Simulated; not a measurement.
A single layer of LuN after relaxation:

```xyz
2
Lattice="3.7029 0.0000 0.0000 -1.8515 3.2068 0.0000 0.0000 0.0000 28.0000" Properties=species:S:1:pos:R:3 pbc="T T F"
Lu    0.0000    2.1379   13.9997
N     1.8515    1.0689   14.0003
```

Theory: DFT PBE+D3(BJ), scalar-relativistic, plane waves, PAW. Settings: cutoff 420 eV, Γ-centred mesh 9×9×1 on the computed 2-atom cell, Gaussian smearing of 0.02 eV; no spin polarisation. The sheet is isolated along c (Coulomb cut-off).

```
Band gap on the sampled k points                  : 0.78 eV
Least direct gap                                  : 1.71 eV
Ionisation potential from the Kohn-Sham band edge : 3.50 eV
Electron affinity from the Kohn-Sham band edge    : 2.72 eV
Bader charges (e)                                 : Lu1 1.91, N2 -1.90
```

Spin-orbit coupling is left out, which matters for the bands of heavy elements. The sheet is a generated trial structure of the honeycomb type, which may not exist.

The PBE+D3(BJ) single point behind this (2 atoms in its input) needed 38 s of wall time on 2 threads of Arm Neoverse V2, with a peak memory of 0.54 GiB. The host was shared with other jobs. The program was a development build.
